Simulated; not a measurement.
The cell of Al2O3 is invented: 4-, 6-connected net, the two elements on its two kinds of vertex (P6/mmm, No. 191). The dimensions are guesses.

```yaml
crystal:
  lattice:
    - [4.74529, 0.00000, 0.00000]
    - [-2.37264, 4.10954, 0.00000]
    - [0.00000, 0.00000, 2.47610]
  atoms:
    - { symbol: Al, position: [0.33333, 0.66667, 0.50000] }
    - { symbol: Al, position: [0.66667, 0.33333, 0.50000] }
    - { symbol: O, position: [0.50000, 0.50000, 0.00000] }
    - { symbol: O, position: [0.00000, 0.50000, 0.00000] }
    - { symbol: O, position: [0.50000, 0.00000, 0.00000] }
```

All numbers below come from DFT PBE, scalar-relativistic, plane waves, PAW. Cutoff 420 eV, Gaussian smearing, Γ-centred meshes. Cell and atoms relax first on a coarse mesh and then on a converged one. In between, the cell is made exact in the group found at 0.06 Å. The steps can't lower the symmetry of their start. No spin polarisation.

A guess keeps its type if space group and coordination stay and the shape of the cell changes little (axis ratios within about 15 %, angles within 6°); the volume may change.

Question: Does it keep its structure type, or change into something else?

Answer: It keeps its type. The symmetry stays P6/mmm (No. 191). The volume per atom grows by 16.0 %, from 9.7 to 11.2 Å³. The shortest distance goes from 1.85 Å (Al–O) to 1.93 Å (Al–O). The ratio c/a of the conventional cell changes by a factor of 0.96. Counting neighbours within 15 % of an atom's shortest distance, the start has Al 6, O 4 and the end Al 6, O 4.

The last run used a 6×6×10 mesh (in the run's order of axes) for its 5-atom cell and Gaussian smearing of 0.02 eV. Symmetry constrained the relaxation, so the result can be a saddle point.

Wall times with 5 atoms in the input, where recorded: PBE single point, 3.2 s; PBE cell relaxation (2 runs), 18 to 23 s each. They ran on one thread of AMD EPYC 7R43 (Zen 3). Launch command: `dft run input.yaml --threads 1 --pin off --max-ram 2048MiB --backend cpu --events-out ev --progress --plain --runs-dir out`. This isn't a like-for-like benchmark. The hosts were shared with other jobs. The program was a development build.
